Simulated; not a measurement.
# YB$_{6}$ in the program, settings compared

input.yaml:

```yaml
crystal:
  lattice:
    - [4.237566, 0.0, 0.0]
    - [0.0, 4.237566, 0.0]
    - [0.0, 0.0, 4.237566]
  atoms:
    - { symbol: "Y", position: [0.0, 0.0, 0.0] }
    - { symbol: B, position: [0.5, 0.5, 0.2] }
    - { symbol: B, position: [0.5, 0.5, 0.8] }
    - { symbol: B, position: [0.2, 0.5, 0.5] }
    - { symbol: B, position: [0.8, 0.5, 0.5] }
    - { symbol: B, position: [0.5, 0.2, 0.5] }
    - { symbol: B, position: [0.5, 0.8, 0.5] }
  symmetry: { tolerance: 0.0003 }
kpoints:
  mp_grid: { grid: [4, 4, 4], shift: [0, 0, 0] }
magnetization:
  spin_polarized: false
scf:
  occupations: { method: fermi_dirac }
hamiltonian:
  pseudopotentials: { kind: paw }
  xc: pbe
basis:
  ecutwfc: 420
output:
  forces: true
  stress: true
  eigenvalues: true
  write_density: true
  write_potential: true
  elf: true
  volumetric_format: npy
```

Run with:

```bash
dft run input.yaml --threads 1 --pin off --max-ram 2560MiB --backend cpu --events-out ev --progress --plain --runs-dir out
```

Origin of the cell: a known structure type with other elements, at an estimated volume, so it need not be a known compound.

The smearing width isn't typed, so it takes its default of 0.1 eV.

Output of this run (shortened):

```
SCF iter   1: F=—  HF=-4786.629670 eV  Δρ=2.81e-3  dr2=5.93e-3
SCF iter   2: F=—  HF=-4786.629121 eV  Δρ=1.65e-3  dr2=2.27e-3
SCF iter   3: F=—  HF=-4786.629038 eV  Δρ=2.68e-4  dr2=3.68e-5
SCF iter   4: F=—  HF=-4786.629054 eV  Δρ=9.43e-5  dr2=5.96e-6
SCF iter   5: F=—  HF=-4786.629057 eV  Δρ=1.87e-5  dr2=1.83e-7
SCF iter   6: F=-4786.629057 eV  HF=-4786.629057 eV  Δρ=5.19e-6  dr2=1.22e-8
SCF 1 converged in 6 iterations: F = -4786.629057 eV  dr2 = 1.22e-8
SCF converged after 6 iterations
Free energy (F): -4786.629057 eV
Harris-Foulkes:  -4786.629057 eV  (|F-HF|=5.48e-9)
Internal energy: -4786.582436 eV  (E = F + TS)
E sigma→0 (E₀):  -4786.605746 eV
Entropy (-TS):   -0.046621 eV (-6.660 meV/atom)
Fermi energy:    10.316740 eV
--- Per-component energies (eV) ---
  E_band       = -73.514456
  E_kinetic    = 592.137348
  E_local      = -723.358274  (includes V_loc(G=0)·N_el)
  E_nonlocal   = 116.552583
  E_hartree    = 217.957187
  E_xc         = -364.962594
  E_vxc        = -426.333290  (∫ρ·V_xc dr)
  E_paw        = -3296.307723  (= ΣΔE_a)
  E_vpaw       = -68.426729  (= ΣTr[D̂ρ^β])
  E_aug_tail   = -0.000014  (compensation charges beyond the density's cutoff)
  E_ewald      = -1328.600948
  E_smearing   = -0.046621  (= −TS)
  Σ components = -4786.629057   (vs F -4786.629057, Δ=0.00e0)
--- Forces (eV/Å), atoms counted from 1 ---
  atom   1  Y     -0.000000     0.000000     0.000000
  atom   2  B     -0.000000    -0.000000     0.136039
  atom   3  B     -0.000000    -0.000000    -0.136039
  atom   4  B      0.136039     0.000000     0.000000
  atom   5  B     -0.136039    -0.000000     0.000000
  atom   6  B     -0.000000     0.136039     0.000000
  atom   7  B      0.000000    -0.136039     0.000000
  max |Σ_I F_I| component: 5.55e-17 eV/Å
--- Stress (GPa, compression-positive) ---
      -14.328120       0.000000       0.000000
        0.000000     -14.328120       0.000000
        0.000000      -0.000000     -14.328120
  P = ⅓ Tr σ = -14.3281 GPa (-143.281 kbar)
```

The same input was run again with these changes:

1. `kpoints.mp_grid.shift` [0, 0, 0] → [0.5, 0.5, 0.5]
2. `basis.xc_grid` default → 2; `magnetization` { spin_polarized: false } → { spin_polarized: true } (starts: random); typed moments: Y1 -1, B2 -2, B3 -0.5, B4 1, B5 -0.5, B6 -0.5, B7 -2
3. `kpoints.mp_grid.grid` [4, 4, 4] → [3, 3, 3]
4. `magnetization` { spin_polarized: false } → { spin_polarized: true, spin_orbit: true }; `hamiltonian.pseudopotentials` { kind: paw } → { kind: nc }; `scf.max_iter` default → 100; typed moments: none

```
 run            end  SCF iterations  P (GPa)  max force component (eV/Å)  moment (μB)  ΔE(σ→0) (meV/atom)
base      converged               6   -14.33                       0.136            –                   0
   1      converged               6   -14.38                       0.093            –               -4.16
   2      converged               9   -14.33                       0.136         0.00                0.00
   3      converged               6   -13.90                       0.380            –               18.87
   4  input refused               0        –                           –            –                   –
```

Energies are compared only where functional, datasets, charge and starting cell are the same.

Not properties of the system: run 3 (too coarse or loose: `kpoints.mp_grid.grid` = [3, 3, 3]).

Caveats of the base run: no moments, though an odd count or open d shells may carry them; the k mesh is coarse if the cell is a metal.

Run 2: a starting moment was lost; typed moments were cut to what the open shells hold.

Time of the base run: 1.3 s on 1 thread of Arm Neoverse V2 (shared host), peak memory 0.3 GiB, from the program's own first density.
